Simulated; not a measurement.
Theory: DFT PBE, scalar-relativistic, plane waves, PAW. All cells share a 420 eV cutoff and Γ-centred k meshes spaced at most about 0.3 Å⁻¹ (about 0.25 or finer for metals, 2π included). No spin polarisation in the final relaxations.

Temperature and zero-point effects are left out. All come from trial cells, and lower structures may exist.

Task: Order these relaxed structures of B by energy, lowest first, with the energy over the lowest of them.
1.

Space group Cmcm (No. 63). a = 5.306 Å, b = 3.327 Å, c = 2.983 Å, α = 90.00°, β = 90.00°, γ = 90.00°
```tsv
atom	site	symmetry	x	y	z
B	8g	..m	0.6633	0.8485	0.7500
```

2.

Space group C222 (No. 21). a = 4.449 Å, b = 5.127 Å, c = 3.097 Å, α = 90.00°, β = 90.00°, γ = 90.00°
| atom | site | symmetry | x | y | z |
| --- | --- | --- | --- | --- | --- |
| B | 2b | 222 | 0.5000 | 0.0000 | 0.0000 |
| B | 8l | 1 | 0.1840 | 0.9077 | 0.2521 |

3.

Space group C2/m (No. 12). a = 6.729 Å, b = 8.229 Å, c = 4.737 Å, α = 90.00°, β = 125.80°, γ = 90.00°
```tsv
atom	site	symmetry	x	y	z
B	8j	1	0.6577	0.2885	0.5532
B	8j	1	0.1518	0.8815	0.2181
B	8j	1	0.1214	0.8920	0.8270
```

4.

Space group P-4m2 (No. 115). a = 3.312 Å, b = 3.312 Å, c = 4.298 Å, α = 90.00°, β = 90.00°, γ = 90.00°
```csv
atom,site,symmetry,x,y,z
B,4j,.m.,0.0000,0.2512,0.6587
B,1a,-4m2,0.0000,0.0000,0.0000
```

Result: 1 (0 meV/atom), 3 (196 meV/atom), 2 (270 meV/atom), 4 (329 meV/atom). Forms: 1 Cmcm; 3 C2/m; 2 C222; 4 P-4m2. Counting all near atoms (those within 1.25 times the shortest such distance or 1.15 times the sum of covalent radii; a slash parts the counts of unlike sites): cell 1 has B 7; cell 3 has B 5/6; cell 2 has B 4/5; cell 4 has B 4/5.

Cells relaxed within their symmetry can be saddle points. The part of the Crystallography Open Database at hand lists B in space groups No. 58, 134, 166; no cell shown has one of them. Some structure types and database cells were kept out of the candidates from the start, so a known form may be missing.

Time and hardware: 4 of the runs behind this (PBE cell relaxation; inputs of 4 to 12 atoms) took 2.2 to 11 min of wall time each, on one thread of AMD EPYC (Zen 3) or Intel Xeon at 2.5 GHz (Skylake/Cascade Lake). Launch command: `dft run input.yaml --threads 1 --pin off --max-ram 2560MiB --backend cpu --events-out ev --progress --plain --runs-dir out`. The hosts were shared with other jobs. The program was a development build.
